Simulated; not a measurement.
A run on an ordered 8-atom cell of In₄P₃N on the zincblende lattice (P-4m2) left the output below. It starts from the PBE minimum.

Starting structure:
```cif
data_structure
_symmetry_space_group_name_H-M 'P 1'
_symmetry_Int_Tables_number 1
_cell_length_a 4.0643
_cell_length_b 4.0643
_cell_length_c 11.3760
_cell_angle_alpha 90.000
_cell_angle_beta 90.000
_cell_angle_gamma 90.000
_cell_volume 187.91
loop_
_atom_site_label
_atom_site_type_symbol
_atom_site_fract_x
_atom_site_fract_y
_atom_site_fract_z
_atom_site_occupancy
N1 N 0.00000 0.00000 0.00000 1
In1 In 0.00000 0.50000 0.90612 1
P1 P 0.50000 0.50000 0.77077 1
In2 In 0.50000 0.00000 0.63598 1
P2 P 0.00000 0.00000 0.50000 1
In3 In 0.00000 0.50000 0.36402 1
P3 P 0.50000 0.50000 0.22923 1
In4 In 0.50000 0.00000 0.09388 1
```

Output, abridged:
```
Crystal: 8 atoms, lattice volume = 187.911 Å³
Basis set: ecut = 500 eV, 4809 PW (Γ)
Bands: 44, of which v1, the nominal top of the filled ones, is band 36 counted from 1 (35 counted from 0)
Symmetry: 8 space group operations
Space group: P-4m2 (ITA 115)
k-points: 20 of 72
preconditioner: auto → LDOS  [insulator: Δε(μ)=0.071 eV  σ=0.020 eV  ℏωp=23.0 eV  β→1.0]
SCF 1 converged in 8 iterations: F = -25111.159162 eV  dr2 = 1.22e-8
relax step 1: F+E_penalty+E_count = -25111.15916207 eV  max|allowed force component| = 3.940e-2 eV/Å  Δτ_max = 0.0000 Å  P = -2.161 GPa  Ω = 187.911 Å³
SCF 2 converged in 8 iterations: F = -25111.193314 eV  dr2 = 4.74e-7
relax step 2: F+E_penalty+E_count = -25111.19331358 eV  max|allowed force component| = 3.151e-2 eV/Å  Δτ_max = 0.0167 Å  P = +0.860 GPa  Ω = 180.580 Å³
SCF 3 converged in 7 iterations: F = -25111.198323 eV  dr2 = 2.68e-7
relax step 3: F+E_penalty+E_count = -25111.19832326 eV  max|allowed force component| = 4.392e-3 eV/Å  Δτ_max = 0.0059 Å  P = -0.044 GPa  Ω = 182.591 Å³
SCF 4 converged in 6 iterations: F = -25111.197719 eV  dr2 = 2.38e-11
relax step 4: F+E_penalty+E_count = -25111.19771947 eV  max|allowed force component| = 4.410e-3 eV/Å  Δτ_max = 0.0000 Å  P = -0.046 GPa  Ω = 182.591 Å³  (SCF on a basis re-selected at this cell)
SCF converged after 6 iterations
Free energy (F): -25111.197719 eV
Internal energy: -25111.197684 eV  (E = F + TS)
E sigma→0 (E₀):  -25111.197702 eV
Entropy (-TS):   -0.000036 eV (-0.004 meV/atom)
Fermi energy:    7.398142 eV
--- Per-component energies (eV) ---
  E_band       = -218.211485
  E_kinetic    = 1310.149557
  E_local      = -5771.006009
  E_nonlocal   = 1619.880029
  E_hartree    = 2292.764944
  E_xc         = -1035.537300
  E_vxc        = -701.986908
  E_paw        = -18599.943971
  E_vpaw       = -1303.432425
  E_vtau       = 42.654161
  E_ewald      = -4931.065075
  E_core_change = 3.560092
  E_smearing   = -0.000036
--- Forces (eV/Å), atoms counted from 1 ---
  atom   1  N       0.00000      0.00000      0.00000
  atom   2  In      0.00000      0.00000      0.00041
  atom   3  P       0.00000      0.00000      0.00441
  atom   4  In      0.00000      0.00000      0.00144
  atom   5  P       0.00000      0.00000      0.00000
  atom   6  In      0.00000      0.00000    -0.00144
  atom   7  P       0.00000      0.00000    -0.00441
  atom   8  In      0.00000      0.00000    -0.00041
--- Stress (GPa, compression-positive) ---
       -0.047328       0.000000       0.000000
        0.000000      -0.047328       0.000000
        0.000000       0.000000      -0.042487
  P = ⅓ Tr σ = -0.0457 GPa (-0.457 kbar)
--- Relaxed structure (3 steps of the walk, 3 accepted, 1 SCFs on fresh bases) ---
  F+E_penalty+E_count = -25111.19771947 eV   max|allowed force component| = 4.410e-3 eV/Å
  cell:  # Å, volume = 182.5914 Å³
    - [4.034325, 0.000000, 0.000000]
    - [0.000000, 4.034325, 0.000000]
    - [0.000000, 0.000000, 11.218595]
  atoms:
    - { symbol: N, position: [0.000000, 0.000000, 0.000000] }
    - { symbol: In, position: [0.000000, 0.500000, 0.907125] }
    - { symbol: P, position: [0.500000, 0.500000, 0.771718] }
    - { symbol: In, position: [0.500000, 0.000000, 0.636420] }
    - { symbol: P, position: [0.000000, 0.000000, 0.500000] }
    - { symbol: In, position: [0.000000, 0.500000, 0.363580] }
    - { symbol: P, position: [0.500000, 0.500000, 0.228282] }
    - { symbol: In, position: [0.500000, 0.000000, 0.092875] }
```

Question: Which of these blocks stood in the input: relax, gw, phonons, dielectric, magnetization (spin_orbit)?

Answer: relax. The relax steps with a changing cell volume need the relax block with cell.

Question: Which k mesh was typed?

Answer: 6×6×2, Γ-centred. This is one of several that fit.

Question: How were the bands filled?

Answer: With smearing of width σ = 0.02 eV (Fermi-Dirac in this run).

Question: Which functional?

Answer: r2SCAN. The term E_vtau belongs to a meta-GGA, which reads the kinetic-energy density. The lines shown narrow the functional down without fixing it; this is the one that was run.

Command: `dft run input.yaml --threads 4 --pin off --max-ram 6451MiB --backend cpu --events-out ev --progress --plain --runs-dir out`. It took 34 s on 4 threads of Arm Neoverse V1, on a shared host, load about 0.5 per core; peak host memory 0.85 GiB.

(Calculated; spin-unpolarised; the phase may be known or hypothetical.)
